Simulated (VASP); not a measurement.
**MnO2 (Pyrolusite): X-ray absorption with a core hole**

Wanted: the near-edge structure of MnO2 (Pyrolusite). The cell has space group P4_2/mnm. The start is a cell from a database of measured crystal structures.

Program: VASP 6.6.1. Level of theory: PBE, spin-polarised from an antiferromagnetic start; plane waves and PAW (O, Mn_pv, O), in the first sound run; inputs show where later runs differ. Results are calculated unless marked as measured.

### Step 1. The starting structure

Symmetry: P4_2/mnm, No. 136, tetragonal system. The conventional cell has a = 4.398 Å, b = 4.398 Å, c = 2.873 Å, α = 90.00°, β = 90.00°, γ = 90.00°. Nearest to O lie 3 Mn at 1.88 to 1.90 Å. Nearest to Mn lie 6 O at 1.88 to 1.90 Å. Farther neighbours and most contacts between anions are not listed.

Coordinates:

```xyz
12
Lattice="4.3983 0.0000 2.8730 0.0000 4.3983 2.8730 -4.3983 0.0000 2.8730" Properties=species:S:1:pos:R:3 pbc="T T T"
O    -0.8570    0.8570    4.3095
Mn   -2.1991    2.1991    4.3095
Mn    2.1992    2.1991    4.3095
Mn    0.0000    0.0000    0.0000
Mn    0.0000    0.0000    2.8730
O    -0.8570    0.8570    1.4365
O    -1.3421    3.0562    2.8730
O    -1.3421    3.0562    5.7460
O     0.8570    3.5413    7.1825
O     0.8570    3.5413    4.3095
O    -3.0562    1.3421    2.8730
O     1.3421    1.3421    2.8730
```

### Step 2. Supercell without a hole

The cell without a hole gives, with ICORELEVEL = 1, the Kohn-Sham core levels of the initial state. It is a supercell, which puts a hole 5.3 Å from its nearest image.

Input file INCAR:

```
SYSTEM = MnO2
PREC = Accurate
ENCUT = 400
EDIFF = 1E-05
NELM = 100
ISMEAR = 0
SIGMA = 0.05
LREAL = .FALSE.
ALGO = Normal
GGA = PE
NBANDS = 68
ISPIN = 2
MAGMOM = 0 4 4 -4 -4 0 0 0 0 0 0 0
LASPH = .TRUE.
LMAXMIX = 4
LWAVE = .FALSE.
LCHARG = .FALSE.
KPAR = 2
NCORE = 4
ICORELEVEL = 1
```

Input file POSCAR:

```
MnO2
1.0
    4.3983000000      0.0000000000      2.8730000000
    0.0000000000      4.3983000000      2.8730000000
   -4.3983000000      0.0000000000      2.8730000000
O Mn O
1 4 7
Direct
    0.5551500000      0.1948500000      0.7500000000
    0.2500000000      0.5000000000      0.7500000000
    0.7500000000      0.5000000000      0.2500000000
    0.0000000000      0.0000000000      0.0000000000
    0.5000000000      0.0000000000      0.5000000000
    0.0551500000      0.1948500000      0.2500000000
    0.0000000000      0.6948500000      0.3051500000
    0.5000000000      0.6948500000      0.8051500000
    0.9448500000      0.8051500000      0.7500000000
    0.4448500000      0.8051500000      0.2500000000
    0.0000000000      0.3051500000      0.6948500000
    0.5000000000      0.3051500000      0.1948500000
```

Input file KPOINTS:

```
Automatic mesh
0
Gamma
3 3 3
0 0 0
```

PAW data sets: O, Mn_pv and O (PBE family, release 64).

Started as:

```
> mpirun -np 8 vasp_std
```

What it wrote:

```text
[banner, memory and clock lines left out]
running    8 mpi-ranks, on    1 nodes
 distrk:  each k-point on    4 cores,    2 groups
 distr:  one band on    4 cores,    1 groups

 POSCAR found type information on POSCAR O MnO
 POSCAR found :  3 types and      12 ions
 LDA part: xc-table for (Slater+PW92), standard interpolation
 POSCAR, INCAR and KPOINTS ok, starting setup
 FFT: planning ... GRIDC
 FFT: planning ... GRID_SOFT
 FFT: planning ... GRID
 WAVECAR not read
 entering main loop
       N       E                     dE             d eps       ncg     rms          rms(c)
DAV:   1     0.126264889744E+04    0.12626E+04   -0.45821E+04  2216   0.151E+03
DAV:   2     0.254026122989E+02   -0.12372E+04   -0.11167E+04  2324   0.483E+02
DAV:   3    -0.123080828842E+03   -0.14848E+03   -0.14348E+03  2260   0.183E+02
DAV:   4    -0.127459717442E+03   -0.43789E+01   -0.43559E+01  2336   0.324E+01
DAV:   5    -0.127512630119E+03   -0.52913E-01   -0.52871E-01  2372   0.381E+00    0.641E+01
DAV:   6    -0.115985760051E+03    0.11527E+02   -0.15092E+02  2668   0.103E+02    0.746E+01
DAV:   7    -0.100684221984E+03    0.15302E+02   -0.14646E+02  2248   0.110E+02    0.299E+01
DAV:   8    -0.973874257490E+02    0.32968E+01   -0.14795E+01  2324   0.234E+01    0.137E+01
DAV:   9    -0.959069041736E+02    0.14805E+01   -0.23023E+00  3000   0.145E+01    0.471E+00
DAV:  10    -0.959640651442E+02   -0.57161E-01   -0.64086E-01  2292   0.388E+00    0.287E+00
DAV:  11    -0.959552405772E+02    0.88246E-02   -0.60269E-02  2304   0.238E+00    0.140E+00
DAV:  12    -0.959511207154E+02    0.41199E-02   -0.21597E-02  2412   0.104E+00    0.737E-01
DAV:  13    -0.959496347618E+02    0.14860E-02   -0.44161E-03  2392   0.691E-01    0.477E-01
DAV:  14    -0.959489209381E+02    0.71382E-03   -0.11123E-03  2352   0.340E-01    0.221E-01
DAV:  15    -0.959486498299E+02    0.27111E-03   -0.89123E-04  2304   0.296E-01    0.116E-01
DAV:  16    -0.959486134519E+02    0.36378E-04   -0.33315E-04  2304   0.205E-01    0.446E-02
DAV:  17    -0.959486138547E+02   -0.40284E-06   -0.52336E-05  2136   0.538E-02
   1 F= -.95948614E+02 E0= -.95945801E+02  d E =-.562546E-02  mag=    -0.0000
```

It took 23 s on 8 MPI ranks of Intel Xeon Platinum 8488C (Sapphire Rapids), shared host; peak memory 1.2 GiB.

The logs omit lines about the potential files and the build; timing stands in the text.

From OUTCAR (step 2):

```text
ion  position               nearest neighbor table
   1  0.555  0.195  0.750-   4 1.88   5 1.88   2 1.90
   2  0.250  0.500  0.750-   7 1.88  12 1.88  11 1.88   8 1.88   1 1.90   9 1.90   3 2.87   3 2.87

  LATTYP: Found a body centered tetragonal cell.
 ALAT       =     6.2201355114
 C/A-ratio  =     0.9237740865

 Subroutine GETGRP returns: Found  4 space group operations
 (whereof  2 operations were pure point group operations)

The static configuration has the point symmetry C_1h.
 The point group associated with its full space group is C_2v.

 Found      8 irreducible k-points:

   k-points           NKPTS =      8   k-points in BZ     NKDIM =      8   number of bands    NBANDS=     68

   dimension x,y,z NGX =    36 NGY =   36 NGZ =   36
   dimension x,y,z NGXF=    72 NGYF=   72 NGZF=   72

   ENCUT  =  400.0 eV  29.40 Ry    5.42 a.u.   8.57  8.57  8.57*2*pi/ulx,y,z

   NELECT =     100.0000    total number of electrons

 k-points in reciprocal lattice and weights: Automatic mesh
   0.00000000  0.00000000  0.00000000       0.037
   0.33333333  0.00000000  0.00000000       0.148
   0.00000000  0.00000000  0.33333333       0.148
   0.00000000  0.33333333  0.00000000       0.148
  -0.33333333  0.33333333 -0.00000000       0.296
   0.33333333  0.33333333  0.33333333       0.074
  -0.33333333  0.33333333  0.33333333       0.074
   0.33333333  0.33333333 -0.33333333       0.074

 the core state eigenenergies are
   1-  1s   -500.5815
   2-  1s  -6418.9253  2s   -734.0905  2p   -620.3029  3s    -75.0372
   3-  1s  -6418.9259  2s   -734.0909  2p   -620.3033  3s    -75.0373
   4-  1s  -6418.9273  2s   -734.0924  2p   -620.3048  3s    -75.0380
   5-  1s  -6418.9273  2s   -734.0924  2p   -620.3048  3s    -75.0380
   6-  1s   -500.5815
   7-  1s   -500.5812
   8-  1s   -500.5812
   9-  1s   -500.5814
  10-  1s   -500.5815
  11-  1s   -500.5812
  12-  1s   -500.5812

 E-fermi :   5.3493

 spin component 1
 k-point     1 :       0.0000    0.0000    0.0000
  band No.  band energies     occupation
    ...
     47       4.2976      1.00000
     48       4.6086      1.00000
     49       4.7414      1.00000
     50       4.9094      1.00000
     51       5.1664      1.00000
     52       5.7273      0.00000
     53       6.3207      0.00000
     54       6.5063      0.00000
     55       6.5226      0.00000
     56       6.8961      0.00000
    ...

 k-point     2 :       0.3333    0.0000    0.0000
  band No.  band energies     occupation
    ...
     46       3.8195      1.00000
     47       4.1563      1.00000
     48       4.4234      1.00000
     49       4.5221      1.00000
     50       4.6177      1.00000
     51       6.3556      0.00000
     52       6.4183      0.00000
     53       6.4200      0.00000
     54       6.6300      0.00000
     55       6.9495      0.00000
    ...

 k-point     3 :       0.0000    0.0000    0.3333
  band No.  band energies     occupation
    ...
     46       4.0017      1.00000
     47       4.3435      1.00000
     48       4.3904      1.00000
     49       4.9006      1.00000
     50       4.9841      1.00000
     51       5.4673      0.00042
     52       6.0242      0.00000
     53       6.3822      0.00000
     54       6.6195      0.00000
     55       6.7199      0.00000
    ...

 k-point     4 :       0.0000    0.3333    0.0000
  band No.  band energies     occupation
    ...
     46       3.9701      1.00000
     47       3.9721      1.00000
     48       4.1999      1.00000
     49       4.3232      1.00000
     50       4.8108      1.00000
     51       6.0796      0.00000
     52       6.2916      0.00000
     53       6.3027      0.00000
     54       6.6543      0.00000
     55       6.6739      0.00000
    ...

 k-point     5 :      -0.3333    0.3333   -0.0000
  band No.  band energies     occupation
    ...
     46       3.9991      1.00000
     47       4.0700      1.00000
     48       4.1913      1.00000
     49       4.7873      1.00000
     50       4.9836      1.00000
     51       6.1925      0.00000
     52       6.3457      0.00000
     53       6.4953      0.00000
     54       6.6099      0.00000
     55       6.7916      0.00000
    ...

 k-point     6 :       0.3333    0.3333    0.3333
  band No.  band energies     occupation
    ...
     46       3.5594      1.00000
     47       3.8661      1.00000
     48       4.4022      1.00000
     49       5.1470      1.00000
     50       5.3384      0.62131
     51       5.4932      0.00002
     52       5.9487      0.00000
     53       6.0925      0.00000
     54       6.8287      0.00000
     55       6.9784      0.00000
    ...

  Total       -2.9778223     -2.9778223     -3.5142434      0.0005869     -0.0000000      0.0000000
  in kB      -42.9214160    -42.9214160    -50.6532249      0.0084591     -0.0000000      0.0000000
  external PRESSURE =     -45.4986856 kB  Pullay stress =       0.0000000 kB

  energy-cutoff  :      400.00
  volume of cell :      111.16
      direct lattice vectors                 reciprocal lattice vectors
     4.398300000  0.000000000  2.873000000     0.113680286 -0.113680286  0.174034111
     0.000000000  4.398300000  2.873000000     0.000000000  0.227360571  0.000000000
    -4.398300000  0.000000000  2.873000000    -0.113680286 -0.113680286  0.174034111

 POSITION                                       TOTAL-FORCE (eV/Angst)
 -----------------------------------------------------------------------------------
     -0.85701      0.85701      4.30950        -0.134175      0.134175      0.000000
     -2.19915      2.19915      4.30950         0.000008     -0.000008     -0.000000
      2.19915      2.19915      4.30950        -0.000005      0.000005     -0.000000
      0.00000      0.00000      0.00000        -0.000003      0.000003      0.000044
      0.00000      0.00000      2.87300        -0.000003      0.000003     -0.000044
     -0.85701      0.85701      1.43650        -0.134315      0.134315     -0.000000
     -1.34214      3.05616      2.87300         0.134349      0.134349     -0.000085
     -1.34214      3.05616      5.74600         0.134349      0.134349      0.000085
      0.85701      3.54129      7.18250         0.134173     -0.134173     -0.000000
      0.85701      3.54129      4.30950         0.134318     -0.134318     -0.000000
     -3.05616      1.34214      2.87300        -0.134349     -0.134349     -0.000085
      1.34214      1.34214      2.87300        -0.134349     -0.134349      0.000085
 -----------------------------------------------------------------------------------
    total drift:                               -0.000007      0.000007     -0.000000

  FREE ENERGIE OF THE ION-ELECTRON SYSTEM (eV)
  ---------------------------------------------------
  free  energy   TOTEN  =       -95.9486138547 eV

  energy  without entropy=      -95.9429883971  energy(sigma->0) =      -95.94580113

[... 6 further parts left out ...]
```

The magnetic state follows from one typed start and may not be the lowest. The k-mesh is coarse for a metal. These are scalar-relativistic Kohn-Sham levels of the ground state, with no core hole, so they are not binding energies. Oxides and halides of Mn are often magnetic insulators, and a metal at this level, without U or exact exchange, may be an artefact.

This step gave:

```
free energy (TOTEN)     : -95.9486 eV
energy at zero smearing : -95.9458 eV
Fermi energy            : 5.349 eV
pressure                : -4.550 GPa
```

The two shallowest core shells; atoms whose shallowest level rounds to another's at 0.01 eV are left out. Core levels, by row:

```
atom  shell  level below the Fermi level (eV)
  O1     1s                             505.9
 Mn2     2p                             625.7
 Mn2     3s                             80.39
```

[end of part 1 of 3]

[Lines on the potential files, build, host, timing and source positions are cut from VASP's logs without a mark.]

[Logs are printed without paths, hosts, clocks, repeated set-up lines and the standing remarks that a program may print on its own settings, such as how far it seeks lower states.]

[Hosts, paths, dates, database ids (printed as entryN), source tags and the programs' standing remarks are cut or masked in the printed files.]
